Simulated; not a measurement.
# Ionic part of the dielectric constant of Li$_{3}$AlH$_{6}$, mode by mode

Level of theory: DFT PBE, scalar-relativistic, plane waves, PAW. Plane waves to 420 eV; Γ-centred k mesh 6×6×6; fixed occupations. No spin polarisation. Phonons by linear response, acoustic sum rule imposed.

Space group R3 (No. 146), trigonal, a = 4.779 Å, c = 12.879 Å. Li on its first site is surrounded by 6 H at 1.94–2.04 Å and 1 Al at 2.64 Å; Li on its second site is surrounded by 3 H at 1.89 Å and 3 H at 2.01 Å; Li on its third site has 3 H at 1.88 Å and 3 H at 2.09 Å; Al is surrounded by 6 H at 1.74–1.77 Å and 4 Li at 2.64–2.79 Å; H on its first site has 1 Al at 1.77 Å, 2 Li at 1.88–1.89 Å and 1 Li at 2.04 Å; H on its second site has 1 Al at 1.74 Å and 3 Li at 1.94–2.09 Å.

It was reached by relaxing an invented guess, and it needn't be the stable form of this composition.

The primitive cell has V = 84.91 Å³ and ε∞,zz = 3.906. Each polar mode adds Δε = (4.92064×10⁷/V)·S/ν² along z, with S its oscillator strength in e²/amu, ν in cm⁻¹ and V in Å³.

**Question.** From these modes, find each Δε and ε0,zz.
```csv
ν (cm⁻¹),S_zz (e²/amu)
208.84,0.04468
313.11,0.02116
338.76,0.814
662.75,0.9238
802.32,2.155
867.56,0.00291
1067.58,0.1618
1360.14,1.3
1559.20,0.00245
```

**Answer.**
```
ν (cm⁻¹)    Δε
  208.84  0.59
  313.11  0.13
  338.76  4.11
  662.75  1.22
  802.32  1.94
  867.56  0.00
 1067.58  0.08
 1360.14  0.41
 1559.20  0.00
```

The sum is 8.48, so ε0,zz = 12.39; the run's tensor has 12.39.

**Question.** Where do the longitudinal modes lie for a wave vector along z?

**Answer.** At 212.97, 313.64, 411.17, 697.83, 867.46, 988.22, 1094.25, 1469.53, 1559.54 cm⁻¹. The Lyddane–Sachs–Teller product Π(ν_LO/ν_TO)² = 3.17 agrees with ε0/ε∞ = 3.17.

The PBE phonon run behind this took 7.4 min of wall time on one thread of Arm Neoverse N1, with a peak memory of 0.9 GiB. Command: `dft run input.yaml --threads 1 --pin off --max-ram 2048MiB --backend cpu --events-out ev --progress --plain --runs-dir out`. The host was shared with other jobs. The program was a development build.
